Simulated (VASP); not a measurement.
# LiF in VASP: work function with r2SCAN+rVV10

Aim: the work function of LiF with r2SCAN+rVV10.

Everything below comes from runs of VASP 6.6.1. Logs are shortened: lines on timing, memory, paths and dates and some standing lists are left out, and cuts for length are marked.

## (1) The structure

The cell holds a slab with vacuum, 12 atoms: a = 2.799 Å, b = 2.799 Å, c = 23.895 Å, α = 90.00°, β = 90.00°, γ = 90.00°.

The cell was built by a generator and needn't be a form met in nature.

## (2) Work function, r2SCAN+rVV10

File INCAR:

```
SYSTEM = LiF
  PREC = Accurate
  ENCUT = 520
  EDIFF = 1E-6
  ISMEAR = 0
  SIGMA = 0.03
  LREAL = .FALSE.
  LASPH = .TRUE.
  NELM = 80
  ALGO = Normal
  ISIF = 2
  LWAVE = .FALSE.
  LCHARG = .TRUE.
  LDIPOL = .TRUE.
  IDIPOL = 3
  DIPOL = 0.5 0.5 0.500
  METAGGA = R2SCAN
  LMIXTAU = .TRUE.
  LUSE_VDW = .TRUE.
  IVDW_NL = 2
  BPARAM = 11.95
  CPARAM = 0.0093
  LVHAR = .TRUE.
  LVACPOTAV = .TRUE.
  KPAR = 4
```

File KPOINTS:

```
Automatic mesh
0
G
  11 11 1
  0 0 0
```

File POSCAR:

```
LiF                                     
1.0
    2.7987852500      0.0000000000      0.0000000000
    0.0000000000      2.7987852500      0.0000000000
    0.0000000000      0.0000000000     23.8952000000
  Li              F             
     6     6
Direct
     0.0000000000000000    0.0000000000000000    0.2941911447109899
     0.5000000000000000    0.5000000000000000    0.3752075584159313
     0.0000000000000000    0.0000000000000000    0.4585695338729585
     0.5000000000000000    0.5000000000000000    0.5414304661270415
     0.0000000000000000    0.0000000000000000    0.6247924415840683
     0.5000000000000000    0.5000000000000000    0.7058088552890101
     0.5000000000000000    0.5000000000000000    0.2916118903645853
     0.0000000000000000    0.0000000000000000    0.3756921718491715
     0.5000000000000000    0.5000000000000000    0.4584787789085140
     0.0000000000000000    0.0000000000000000    0.5415212210914863
     0.5000000000000000    0.5000000000000000    0.6243078281508287
     0.0000000000000000    0.0000000000000000    0.7083881096354145
```

Potentials or basis: VASP PAW PBE potentials, release 64 (Li_sv, F).

The run is started by

```bash
$ cat potpaw_PBE.64/Li_sv/POTCAR potpaw_PBE.64/F/POTCAR > POTCAR
$ mpirun -np 4 vasp_std > vasp.out
```

OUTCAR:

```text
SYSTEM = LiF
   PREC = Accurate
   ENCUT = 520
   EDIFF = 1E-6
   ISMEAR = 0
   LREAL = .FALSE.
   LASPH = .TRUE.
   NELM = 80
   ISIF = 2
   METAGGA = R2SCAN
   IVDW_NL = 2
   BPARAM = 11.95

 ion  position               nearest neighbor table
   1  0.000  0.000  0.294-   8 1.95   7 1.98   7 1.98   7 1.98   7 1.98
   2  0.500  0.500  0.375-   8 1.98   8 1.98   8 1.98   8 1.98   9 1.99   7 2.00
   3  0.000  0.000  0.459-   9 1.98   9 1.98   9 1.98   9 1.98   8 1.98  10 1.98
   4  0.500  0.500  0.541-  10 1.98  10 1.98  10 1.98  10 1.98  11 1.98   9 1.98
   5  0.000  0.000  0.625-  11 1.98  11 1.98  11 1.98  11 1.98  10 1.99  12 2.00
   6  0.500  0.500  0.706-  11 1.95  12 1.98  12 1.98  12 1.98  12 1.98
   7  0.500  0.500  0.292-   1 1.98   1 1.98   1 1.98   1 1.98   2 2.00
   8  0.000  0.000  0.376-   1 1.95   2 1.98   2 1.98   2 1.98   2 1.98   3 1.98
   9  0.500  0.500  0.458-   3 1.98   3 1.98   3 1.98   3 1.98   4 1.98   2 1.99
  10  0.000  0.000  0.542-   4 1.98   4 1.98   4 1.98   4 1.98   3 1.98   5 1.99
  11  0.500  0.500  0.624-   6 1.95   5 1.98   5 1.98   5 1.98   5 1.98   4 1.98
  12  0.000  0.000  0.708-   6 1.98   6 1.98   6 1.98   6 1.98   5 2.00

  LATTYP: Found a simple tetragonal cell.
 ALAT       =     2.7987852500
 C/A-ratio  =     8.5377039914

  Lattice vectors:

 A1 = (   2.7987852500,   0.0000000000,   0.0000000000)
 A2 = (   0.0000000000,   2.7987852500,   0.0000000000)
 A3 = (   0.0000000000,   0.0000000000,  23.8952000000)

Analysis of symmetry for initial positions (statically):
=====================================================================
 Subroutine PRICEL returns:
 Original cell was already a primitive cell.

 Routine SETGRP: Setting up the symmetry group for a
 simple tetragonal supercell.

 Subroutine GETGRP returns: Found 16 space group operations
 (whereof  8 operations were pure point group operations)
 out of a pool of 16 trial point group operations.

The static configuration has the point symmetry C_4v.
 The point group associated with its full space group is D_4h.

Analysis of symmetry for dynamics (positions and initial velocities):
=====================================================================
 Subroutine PRICEL returns:
 Original cell was already a primitive cell.

 Routine SETGRP: Setting up the symmetry group for a
 simple tetragonal supercell.

 Subroutine GETGRP returns: Found 16 space group operations
 (whereof  8 operations were pure point group operations)
 out of a pool of 16 trial point group operations.

The dynamic configuration has the point symmetry C_4v.
 The point group associated with its full space group is D_4h.

 Subroutine INISYM returns: Found 16 space group operations
 (whereof  8 operations are pure point group operations),
 and found     1 'primitive' translations

----------------------------------------------------------------------------------------

                                     Primitive cell

  volume of cell :     187.1759

  direct lattice vectors                    reciprocal lattice vectors
     2.798785250  0.000000000  0.000000000     0.357297867  0.000000000  0.000000000
     0.000000000  2.798785250  0.000000000     0.000000000  0.357297867  0.000000000
     0.000000000  0.000000000 23.895200000     0.000000000  0.000000000  0.041849409

  length of vectors
     2.798785250  2.798785250 23.895200000     0.357297867  0.357297867  0.041849409

  position of ions in fractional coordinates (direct lattice)
     0.000000000  0.000000000  0.294191145
     0.500000000  0.500000000  0.375207558
     0.000000000  0.000000000  0.458569534
     0.500000000  0.500000000  0.541430466
     0.000000000  0.000000000  0.624792442
     0.500000000  0.500000000  0.705808855
     0.500000000  0.500000000  0.291611890
     0.000000000  0.000000000  0.375692172
     0.500000000  0.500000000  0.458478779
     0.000000000  0.000000000  0.541521221
     0.500000000  0.500000000  0.624307828
     0.000000000  0.000000000  0.708388110

  ion indices of the primitive-cell ions
   primitive index   ion index
                 1           1
                 2           2
                 3           3
                 4           4
                 5           5
                 6           6
                 7           7
                 8           8
                 9           9
                10          10
                11          11
                12          12

----------------------------------------------------------------------------------------

 KPOINTS: Automatic mesh

Automatic generation of k-mesh.
 Grid dimensions read from file:
 generate k-points for:   11   11    1

 Generating k-lattice:

  Cartesian coordinates                     Fractional coordinates (reciprocal lattice)
     0.032481624  0.000000000  0.000000000     0.090909091  0.000000000  0.000000000
     0.000000000  0.032481624  0.000000000     0.000000000  0.090909091  0.000000000
     0.000000000  0.000000000  0.041849409     0.000000000  0.000000000  1.000000000

  Length of vectors
     0.032481624  0.032481624  0.041849409

  Shift w.r.t. Gamma in fractional coordinates (k-lattice)
     0.000000000  0.000000000  0.000000000

 Subroutine IBZKPT returns following result:
 ===========================================

 Found     21 irreducible k-points:

 Following reciprocal coordinates:
            Coordinates               Weight
  0.000000  0.000000  0.000000      1.000000
  0.090909  0.000000  0.000000      4.000000
  0.181818  0.000000  0.000000      4.000000
  0.272727  0.000000  0.000000      4.000000
  0.363636  0.000000  0.000000      4.000000
  0.454545  0.000000  0.000000      4.000000
[... 13 lines left out ...]
  0.454545  0.363636  0.000000      8.000000
  0.454545  0.454545  0.000000      4.000000
   k-points           NKPTS =     21   k-points in BZ     NKDIM =     21   number of bands    NBANDS=     37
   number of dos      NEDOS =    301   number of ions     NIONS =     12
   total plane-waves  NPLWV = 103680
   dimension x,y,z NGX =    24 NGY =   24 NGZ =  180
   dimension x,y,z NGXF=    48 NGYF=   48 NGZF=  360
   ions per type =               6   6
   NGX,Y,Z   is equivalent  to a cutoff of  14.26, 14.26, 12.52 a.u.
   NGXF,Y,Z  is equivalent  to a cutoff of  28.51, 28.51, 25.05 a.u.
 SYSTEM =  LiF
   PREC   = accura    normal or accurate (medium, high low for compatibility)
   ISTART =      0    job   : 0-new  1-cont  2-samecut
   ICHARG =      2    charge: 1-file 2-atom 10-const
   ISPIN  =      1    spin polarized calculation?
   LNONCOLLINEAR =      F non collinear calculations
   LSORBIT =      F    spin-orbit coupling
   LASPH  =      T    aspherical Exc in radial PAW
   ENCUT  =  520.0 eV  38.22 Ry    6.18 a.u.   5.20  5.20 44.43*2*pi/ulx,y,z
   NELM   =     80;   NELMIN=  2; NELMDL= -5     # of ELM steps
   EDIFF  = 0.1E-05   stopping-criterion for ELM
   LREAL  =      F    real-space projection
   EDIFFG = 0.1E-04   stopping-criterion for IOM
   NSW    =      0    number of steps for IOM
   IBRION =     -1    ionic relax: 0-MD 1-quasi-New 2-CG
   NFREE  =      0    steps in history (QN), initial steepest desc. (CG)
   ISIF   =      2    stress and relaxation
   ISYM   =      2    0-nonsym 1-usesym 2-fastsym
   POTIM  = 0.5000    time-step for ionic-motion
   TEBEG  =    0.0;   TEEND  =   0.0 temperature during run
   PSTRESS=    0.0 pullay stress
   NELECT =      60.0000    total number of electrons
   NUPDOWN=      -1.0000    fix difference up-down
   EMIN   =  10.00;   EMAX   =-10.00  energy-range for DOS
   EFERMI =   0.00;   METHOD = LEGACY
   ISMEAR =     0;   SIGMA  =   0.03  broadening in eV -4-tet -1-fermi 0-gaus
   EFERMI_NEDOS =   21; number of points for ismear=-14 and -15
   IALGO  =     38    algorithm
   IMIX   =      4    mixing-type and parameters
     AMIX     =   0.40;   BMIX     =  1.00
     AMIX_MAG =   1.60;   BMIX_MAG =  1.00
  volume/ion in A,a.u.               =      15.60       105.26
  Fermi-wavevector in a.u.,A,eV,Ry     =   1.120406  2.117260 17.079515  1.255309
  Thomas-Fermi vector in A             =   2.257052
   LORBIT       =      0    0 simple, 1 ext, 2 COOP (PROOUT), +10 PAW based schemes
   METAGGA = R2SCAN    functional components
   LHFCALC =     F    Hartree Fock is set to
   AEXX    =    0.0000 exact exchange contribution
   IVDW_NL    =     2    kernel type
   BPARAM     =11.9500
   IVDW    =     0    specifies the selected vdW correction
   LEPSILON=     F    determine dielectric tensor
   LRPA    =     F    only Hartree local field effects (RPA)
 non-spin polarized calculation
 Gauss-broadening in eV      SIGMA  =   0.03
  energy-cutoff  :      520.00
  volume of cell :      187.18
 maximum number of plane-waves:      5105
 NGX is ok and might be reduce to    24
   NGX = 11   NGY = 11   NGZ = 89

 number of electron      60.0000059 magnetization

 dipolmoment           0.000000      0.000000      0.000000 electrons x Angstroem

 Free energy of the ion-electron system (eV)
  ---------------------------------------------------
  ext. energy  EPLUGINS =         0.00000000
  ---------------------------------------------------
  free energy    TOTEN  =       -68.93667536 eV

  energy without entropy =      -68.93667536  energy(sigma->0) =      -68.93667536

 E-fermi :  -4.3984     XC(G=0):  -5.7578

 val. band max:       -4.6811902430   @ k =   0.4545   0.0000   0.0000
 cond. band min:       3.0558088525   @ k =   0.0000   0.0000   0.0000
 fundamental gap:      7.7369990954
 Fermi energy:        -4.3984271832

 k-point     1 :       0.0000    0.0000    0.0000
  band No.  band energies     occupation
      1     -46.8436      2.00000
      2     -46.8435      2.00000
      3     -46.7435      2.00000
      4     -46.7290      2.00000
      5     -46.7003      2.00000
      6     -46.6704      2.00000
[... 29 lines left out ...]
     36       6.9264      0.00000
     37       7.0322      0.00000
[... 798 lines left out ...]
     36      11.6858      0.00000
     37      11.7351      0.00000

------------------------ aborting loop because EDIFF is reached ----------------------------------------

  FORCE on cell =-STRESS in cart. coord.  units (eV):
  Direction    XX          YY          ZZ          XY          YZ          ZX
  --------------------------------------------------------------------------------------
  -------------------------------------------------------------------------------------
  Total       -1.3853372     -1.3853372     -0.0219391      0.0000000     -0.0000000      0.0000000
  in kB      -11.8581312    -11.8581312     -0.1877932      0.0000000     -0.0000000      0.0000000
  external PRESSURE =      -7.9680186 kB  Pullay stress =       0.0000000 kB

 VOLUME and BASIS-vectors are now :
 -----------------------------------------------------------------------------
  energy-cutoff  :      520.00
  volume of cell :      187.18
      direct lattice vectors                 reciprocal lattice vectors
     2.798785250  0.000000000  0.000000000     0.357297867  0.000000000  0.000000000
     0.000000000  2.798785250  0.000000000     0.000000000  0.357297867  0.000000000
     0.000000000  0.000000000 23.895200000     0.000000000  0.000000000  0.041849409

 POSITION                                       TOTAL-FORCE (eV/Angst)
 -----------------------------------------------------------------------------------
      0.00000      0.00000      7.02976         0.000000     -0.000000      0.003372
      1.39939      1.39939      8.96566         0.000000     -0.000000      0.000220
      0.00000      0.00000     10.95761        -0.000000     -0.000000     -0.000506
      1.39939      1.39939     12.93759         0.000000      0.000000      0.000506
      0.00000      0.00000     14.92954        -0.000000     -0.000000     -0.000220
      1.39939      1.39939     16.86544         0.000000      0.000000     -0.003372
      1.39939      1.39939      6.96812        -0.000000      0.000000      0.001371
      0.00000      0.00000      8.97724         0.000000      0.000000      0.002352
      1.39939      1.39939     10.95544         0.000000      0.000000      0.000614
      0.00000      0.00000     12.93976         0.000000     -0.000000     -0.000614
      1.39939      1.39939     14.91796        -0.000000     -0.000000     -0.002352
      0.00000      0.00000     16.92708         0.000000     -0.000000     -0.001371
 -----------------------------------------------------------------------------------
    total drift:                                0.000000     -0.000000      0.000000

  FREE ENERGIE OF THE ION-ELECTRON SYSTEM (eV)
  ---------------------------------------------------
  free  energy   TOTEN  =       -68.9366753617 eV

  energy  without entropy=      -68.9366753617  energy(sigma->0) =      -68.93667536

 vacuum level on the upper side and lower side of the slab         3.433         3.433
```

Wall time 12 min (4 MPI ranks of Intel Xeon 6975P-C (Granite Rapids), shared host); peak memory 0.77 GiB.

Results:

| Item | Value |
| --- | --- |
| Free energy | -68.9367 eV |
| Largest force | 0.003 eV/Å |
| Band gap on the k mesh | 7.74 eV, indirect (least direct gap 7.84 eV) |
| Ionisation potential of the upper face | 8.11 eV |

Forces in eV/Å, atoms in the order of the input:
```
Li   0.000  0.000  0.003
Li   0.000  0.000  0.000
Li   0.000  0.000 -0.001
Li   0.000  0.000  0.001
Li   0.000  0.000  0.000
Li   0.000  0.000 -0.003
F    0.000  0.000  0.001
F    0.000  0.000  0.002
F    0.000  0.000  0.001
F    0.000  0.000 -0.001
F    0.000  0.000 -0.002
F    0.000  0.000 -0.001
```

Caveat: the cutoff is under 1.25 times the usual one of these potentials, so pressure, stress and relaxed cells hold a basis-set (Pulay) error; the PAW data sets were made with another functional, which shifts forces and pressure a little. r2SCAN opens gaps a little over a GGA but as a rule still falls short of measured ones.
